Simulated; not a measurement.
# Transmission past a defect: Ni wire along [111], 6 atoms a period, Al in place of one Ni, part 2 of 5

Wanted: the relaxed defect and the transmission past it, beside the channels of the perfect wire.

DFT PBE, plane waves, PAW; relaxation of a wire's period (the session's first sound run).

So far. Step 2 (The relaxed wire): The cell's length comes to 5.214 Å with an absolute moment of 5.50 μB a cell. That is -14 % against the start, more than a small adjustment. 2 contacts a cell pass between under 1.1 and over 1.27 times the sum of covalent radii, so the wire has rearranged from the shape that names it.

### 3. Bands of the perfect wire

This step: DFT PBE, plane waves, PAW; channels and complex bands of a perfect wire.

At the relaxed period the Bloch states of the perfect wire are found at each energy: those that move forward count the open channels, and those that decay describe how a disturbance dies away inside the wire itself. An energy step of 0.035 eV is under the 0.039 eV that the program asks for its thermal average at 300 K.

Contents of input.yaml:

```yaml
crystal:
  lattice:
    - [9.289, 0.0, 0.0]
    - [0.0, 9.674, 0.0]
    - [0.0, 0.0, 5.2139884564]
  atoms:
    - { symbol: Ni, position: [0.417995129, 0.500003513, 0.0], spin: 0.82 }
    - { symbol: Ni, position: [0.544657257, 0.417091502, 0.345381417], spin: 0.81 }
    - { symbol: Ni, position: [0.544660641, 0.659522877, 0.239985302], spin: 0.83 }
    - { symbol: Ni, position: [0.544657257, 0.582915524, 0.654618583], spin: 0.81 }
    - { symbol: Ni, position: [0.544660641, 0.340484149, 0.760014698], spin: 0.83 }
    - { symbol: Ni, position: [0.671327249, 0.500003513, 0.0], spin: 0.82 }
magnetization:
  spin_polarized: true
kpoints:
  mp_grid: { grid: [1, 1, 16] }
scf:
  occupations: { method: fermi_dirac, width: 0.05 }
hamiltonian:
  xc: pbe
output:
  transmission:
    e_range: [-1.26, 1.26]
    de: 0.035
    kmesh: [1, 1]
    reduced_basis: true
    leads: [[0, 0]]
basis:
  ecutwfc: "350 eV"
```

Run with:

```
$ dft run input.yaml --threads 4 --pin off --max-ram 16384MiB --backend cpu --events-out ev --progress --plain --runs-dir out
```

Numbers of over 12 decimals in the logs are rounded to 6 here.

Log:

```text
Warning: the atoms were moved onto the symmetric positions of the space group found under crystal.symmetry.tolerance 1.0e-5 (fractional; no operation is sought that the atoms, as they stand in a round, miss by more than twice it, and no atom is moved by as much as it), and the run uses the moved positions. Before a round's move an operation carried an atom to 4.53e-5 Å from where it should land, the largest such dist [...]
Warning: basis.ecutwfc = 350 eV is below the records' recommended 420 eV, and the density's cutoff is lower with it unless basis.ecutrho_ratio is high enough to keep the records' density cutoff: compare with a run at a higher cutoff
[...]
Crystal: 6 atoms, lattice volume = 468.538 Å³
Basis set: ecut = 350 eV, 6943 PW (Γ)
Bands: 68, of which v1, the nominal top of the filled ones, is band 54 counted from 1 (53 counted from 0)
Symmetry: 4 space group operations
[...]
k-points: 9 of 16
[...]
Starting moments: Σ|m| = 4.92 μB on 6 of 6 sites
[...]
SCF iter   1: F=—  HF=-35020.160285 eV  |F-HF|=—  |Δ(HF+E_count)|=         —  Δρ=2.60e-2 (↑2.60e-2 ↓1.88e-2)  dr2=1.45e1  dr2_m=4.33e-1  M=5.176 μB ∫|m|=5.441 μB  β_m=0.30  ethr=3.10e-3  ⟨swp⟩=7.6  Hψ=5895  notcnv=0  defer=13
[...]
SCF iter  14: F=-35027.613539 eV  HF=-35027.613540 eV  |F-HF|=4.18e-8  |Δ(HF+E_count)|=  2.62e-10  Δρ=3.41e-6 (↑5.85e-7 ↓3.41e-6)  dr2=4.78e-8  dr2_m=1.10e-8  M=4.971 μB ∫|m|=5.475 μB  ethr=6.49e-11  ⟨swp⟩=10.7  Hψ=4672  notcnv=0
SCF 1 converged in 14 iterations: F = -35027.613539 eV  dr2 = 4.78e-8
[...]
transmission: 12 of 72 steps passed
transmission: 18 of 72 steps passed
[...]
transmission: 72 of 72 steps passed
SCF converged after 14 iterations
Magnetization: 4.9711 μB (56.4856 up, 51.5144 down)
Absolute magnetization: 5.4784 μB (∫|ρ↑−ρ↓|, with the PAW one-centre terms)
[...]
Per-site moments (μB) at R_I (Å): [(0.809858, 0.947015), (0.807165, 0.938209), (0.825947, 0.942724), (0.807165, 0.938209), (0.825947, 0.942724), (0.809858, 0.947015)]
Free energy (F): -35027.613539 eV
[...]
Internal energy: -35027.517378 eV  (E = F + TS)
E sigma→0 (E₀):  -35027.565459 eV
Entropy (-TS):   -0.096161 eV (-16.027 meV/atom)
Fermi energy:    -1.046203 eV
[...]
--- Band table (eV; the first three rows and the last of 18) ---
  k-point 0 ↑: bands = [... 50 lower, -2.0228, -1.9794, -1.9288, -1.8045, -1.7316, -1.5024, -1.1350, 0.2254, ... 10 higher]
  k-point 1 ↑: bands = [... 50 lower, -2.0201, -1.9736, -1.9228, -1.8084, -1.7117, -1.5138, -1.1095, -0.0512, ... 10 higher]
  k-point 2 ↑: bands = [... 50 lower, -2.0089, -1.9525, -1.9056, -1.8203, -1.6572, -1.5474, -1.0327, -0.5118, ... 10 higher]
  k-point 8 ↓: bands = [... 50 lower, -1.1860, -0.9534, -0.8850, -0.8636, -0.8266, -0.6846, -0.1742, 0.0479, ... 10 higher]
--- Transmission ---
  basis      : 657 plane waves across, 6 finite elements along
  points     : 1, standing for a mesh of 1 x 1
  filling    : by the input's occupations and mesh, since the crystals that have channels conduct as metals do. If one of these is a semiconductor, that mesh has misplaced its level
  energies   : 73 from -1.260000 to 1.260000 eV about the Fermi level, 0.035000 eV apart; the leads are filled to 0.000000 eV, and channels, transmission and decay are at 0.000000 eV
  crystal 0  : Ni6, at the sites [0, 0], period 5.2140 Å: whole cells are its period
    offset         : up to 0.0000 Å between an atom of the period and one for which it stands
    filled         : 5.3 meV under the level at which it is neutral
    channels       : 3.000000e0 up, 2.000000e0 down
    conductance    : 2.0406e14 S/m² at 300 K; may be off by some 0.1 % by where its bands' edges are placed, 1.1 % from the distance to neutral
```

Elapsed: 2.7 min, on 4 threads of Arm Neoverse V2, shared host; peak memory 1.3 GiB.

Numbers from this step:

| Quantity | Value |
| --- | --- |
| energy at zero smearing | -35027.5655 eV |
| total moment | 4.971 μB |
| absolute moment | 5.478 μB |
| channels at the energy nearest the Fermi level, spin up | 3 |
| channels at the energy nearest the Fermi level, spin down | 2 |
| conductance of the lead as this run defines it | 2.367 G₀ |
| band gap | 0 eV |

The open channels of the lead by energy, zero at the Fermi level:

| energy (eV) | spin up | spin down |
| --- | --- | --- |
| -1.190 | 1 | 4 |
| -1.085 | 3 | 2 |
| -1.015 | 3 | 1 |
| -0.910 | 3 | 2 |
| -0.805 | 2 | 1 |
| -0.700 | 0 | 4 |
| -0.595 | 3 | 5 |
| -0.490 | 3 | 3 |
| -0.385 | 0 | 2 |
| -0.315 | 0 | 4 |
| -0.210 | 0 | 1 |
| -0.105 | 2 | 0 |
| 0.000 | 3 | 2 |
| 0.105 | 3 | 2 |
| 0.210 | 3 | 3 |
| 0.315 | 3 | 2 |
| 0.385 | 3 | 1 |
| 0.490 | 2 | 2 |
| 0.595 | 2 | 3 |
| 0.700 | 3 | 3 |
| 0.805 | 3 | 3 |
| 0.910 | 3 | 2 |
| 1.015 | 3 | 2 |
| 1.085 | 2 | 2 |
| 1.190 | 2 | 3 |

Spin up; the slowest values at each energy, most degenerate partners merged, listed up to 1.5 1/Å. The Im kz of the slowest decaying states by energy, zero at the Fermi level:

| energy (eV) | decay 1 (Å⁻¹) | decay 2 (Å⁻¹) | decay 3 (Å⁻¹) | decay 4 (Å⁻¹) |
| --- | --- | --- | --- | --- |
| -1.26 | 0.0483 | 0.106 | 0.156 | 0.243 |
| -1.16 | 0.0735 | 0.107 | 0.143 | 0.245 |
| -1.05 | 0.0788 | 0.0844 | 0.160 | 0.355 |
| -0.94 | 0.0851 | 0.0947 | 0.118 | 0.199 |
| -0.84 | 0.174 | 0.187 | 0.520 | 0.550 |
| -0.77 | 0.0982 | 0.142 | 0.211 | 0.477 |
| -0.67 | 0.159 | 0.272 | 0.361 | 0.377 |
| -0.56 | 0.319 | 0.343 | 0.369 | 0.550 |
| -0.46 | 0.0260 | 0.0346 | 0.270 | 0.406 |
| -0.35 | 0.0629 | 0.221 | 0.459 | 0.553 |
| -0.24 | 0.0541 | 0.192 | 0.274 | 0.504 |
| -0.14 | 0.106 | 0.337 | 0.545 | 0.679 |
| -0.04 | 0.381 | 0.582 | 0.733 | 0.764 |
| 0.00 | 0.393 | 0.594 | 0.750 | 0.771 |
| 0.04 | 0.404 | 0.606 | 0.767 | 0.778 |
| 0.14 | 0.434 | 0.641 | 0.798 | 0.803 |
| 0.24 | 0.458 | 0.676 | 0.766 | 0.829 |
| 0.35 | 0.477 | 0.704 | 0.711 | 0.884 |
| 0.46 | 0.492 | 0.646 | 0.744 | 0.845 |
| 0.56 | 0.0219 | 0.504 | 0.596 | 0.775 |
| 0.67 | 0.512 | 0.551 | 0.797 | 0.802 |
| 0.77 | 0.509 | 0.518 | 0.777 | 0.827 |
| 0.84 | 0.482 | 0.520 | 0.763 | 0.842 |
| 0.94 | 0.442 | 0.521 | 0.742 | 0.863 |
| 1.05 | 0.402 | 0.521 | 0.720 | 0.881 |
| 1.16 | 0.0548 | 0.360 | 0.518 | 0.697 |
| 1.26 | 0.0769 | 0.313 | 0.513 | 0.673 |

Spin down; the slowest values at each energy, most degenerate partners merged, listed up to 1.5 1/Å. Im kz of the slowest decaying states against energy, zero at the Fermi level:

| energy (eV) | decay 1 (Å⁻¹) | decay 2 (Å⁻¹) | decay 3 (Å⁻¹) | decay 4 (Å⁻¹) |
| --- | --- | --- | --- | --- |
| -1.190 | 0.279 | 0.308 | 0.407 | 0.432 |
| -1.015 | 0.104 | 0.135 | 0.161 | 0.377 |
| -0.805 | 0.0408 | 0.0738 | 0.176 | 0.246 |
| -0.595 | 0.0730 | 0.229 | 0.375 | 0.507 |
| -0.385 | 0.0218 | 0.0599 | 0.157 | 0.258 |
| -0.210 | 0.154 | 0.207 | 0.219 | 0.258 |
| 0.000 | 0.160 | 0.261 | 0.277 | 0.533 |
| 0.210 | 0.0662 | 0.255 | 0.379 | 0.405 |
| 0.385 | 0.0208 | 0.0225 | 0.171 | 0.468 |
| 0.595 | 0.0361 | 0.483 | 0.637 | 0.698 |
| 0.805 | 0.260 | 0.579 | 0.684 | 0.736 |
| 1.015 | 0.0284 | 0.338 | 0.598 | 0.661 |
| 1.190 | 0.375 | 0.496 | 0.718 | 0.720 |

By hand: the program gives 2.0406 × 10^14 S/m² over the cell's cross-section of 89.86 Å² = 8.986 × 10^-19 m², so one cell conducts 1.834 × 10^-4 S. Divided by G0 = 2e²/h = 7.748 × 10^-5 S this is 2.37 G0, a resistance of 5.45 kΩ.

At the computed energy nearest the Fermi level there are 3 spin-up and 2 spin-down channels, and the thermal average gives 2.37 G₀.

(Continued in part 3 of 5.)

[Logs are printed without paths, hosts, clocks, repeated set-up lines and the standing remarks that a program may print on its own settings, such as how far it seeks lower states.]

[Hosts, paths, dates, database ids (printed as entryN), source tags and the programs' standing remarks are cut or masked in the printed files.]
